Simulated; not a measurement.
**Mg2ZnO3 (I-4m2) at 2 levels of theory**

One geometry, relaxed with PBE; plane waves with PAW potentials, scalar-relativistic. No spin polarisation. Gaps are the least over mesh and band path; pressure is positive in compression, and isn't given for hybrids.

```yaml
crystal:
  lattice:
    - [-1.63721, 1.63721, 6.85765]
    - [1.63721, -1.63721, 6.85765]
    - [1.63721, 1.63721, -6.85765]
  atoms:
    - { symbol: Mg, position: [0.66630, 0.66630, 0.00000] }
    - { symbol: Mg, position: [0.33370, 0.33370, 0.00000] }
    - { symbol: Zn, position: [0.00000, 0.00000, 0.00000] }
    - { symbol: O, position: [0.58452, 0.08452, 0.50000] }
    - { symbol: O, position: [0.25000, 0.75000, 0.50000] }
    - { symbol: O, position: [0.91548, 0.41548, 0.50000] }
```

```json
{"level": "PBE", "cutoff (eV)": "420", "k mesh": "12×12×12", "gap (eV)": "2.24", "pressure (GPa)": "0.0"}
```

Q: What comes out on the same cell with HSE06?

A:
```
level  cutoff (eV)  k mesh  gap (eV)  pressure (GPa)
HSE06          420   8×8×8      3.91               -
```

It was reached by relaxing an invented guess, and it needn't be the stable form of this composition.

Wall times with 6 atoms in the input, where recorded: PBE cell relaxation, 15 s; PBE single point, 44 s; HSE06 single point, 15 min. They ran on 4 threads of Intel Xeon Platinum 8488C (Sapphire Rapids). This isn't a like-for-like benchmark. The hosts were shared, so the times are rough. The program was a development build.
